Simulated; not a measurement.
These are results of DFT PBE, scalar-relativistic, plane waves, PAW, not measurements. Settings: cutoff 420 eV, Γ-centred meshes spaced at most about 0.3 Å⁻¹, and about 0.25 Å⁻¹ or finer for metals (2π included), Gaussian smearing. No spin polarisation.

All energies are static (0 K, no zero-point motion).

Two relaxed structures of In3GaN4:

A. Space group Pm-3m (No. 221), cubic, a = 4.624 Å. Around In lie 6 N at 2.31 Å; around Ga lie 6 N at 2.31 Å; N on a site of symmetry 4/mmm is surrounded by 2 Ga at 2.31 Å and 4 In at 2.31 Å; N on a site of symmetry m-3m has 6 In at 2.31 Å.

B. Space group P3m1 (No. 156), trigonal, a = 3.491 Å, c = 11.366 Å. In on its first site is surrounded by 4 N at 2.16–2.18 Å; In on its second site is surrounded by 4 N at 2.15–2.18 Å; In on its third site is surrounded by 4 N at 2.16–2.20 Å; Ga is surrounded by 1 N at 1.95 Å and 3 N at 2.09 Å; N on its first site has 1 Ga at 1.95 Å and 3 In at 2.15 Å; 3 more sites not described.

Question: Which form is favoured at zero pressure, and by what margin per atom?

Answer: B is lower, by 0.30 eV/atom. A has In and Ga ordered on rock salt sites, space group Pm-3m (No. 221), 12.4 Å³/atom and no gap on its mesh; B has In and Ga ordered on wurtzite sites, space group P3m1 (No. 156), 15.0 Å³/atom and no gap. Counting N atoms around Ga and In (those within 1.25 times the shortest such distance or 1.15 times the sum of covalent radii; the shortest distance is added where it is long for a bond), A has In 6, Ga 6 from 2.3 Å and B has In 4, Ga 4. The lower one is the more open, so pressure narrows the difference. Even the lower one lies +0.03 eV/atom against the reference forms of the elements (uncorrected), a margin that errors in the energy of the gaseous reference can exceed. Origin: A, invented; B, reached from a Materials Project cell. The lowest form computed isn't among them: it has In and Ga ordered on zinc blende sites, space group P-43m (No. 215), 14.9 Å³/atom and lies 15 meV/atom below the best shown.

The zero gap of Pm-3m, P3m1 may come from the functional, which often closes small gaps. Cells relaxed within their symmetry can be saddle points. Some candidate types were left out of the draw beforehand, so a known form may be missing.
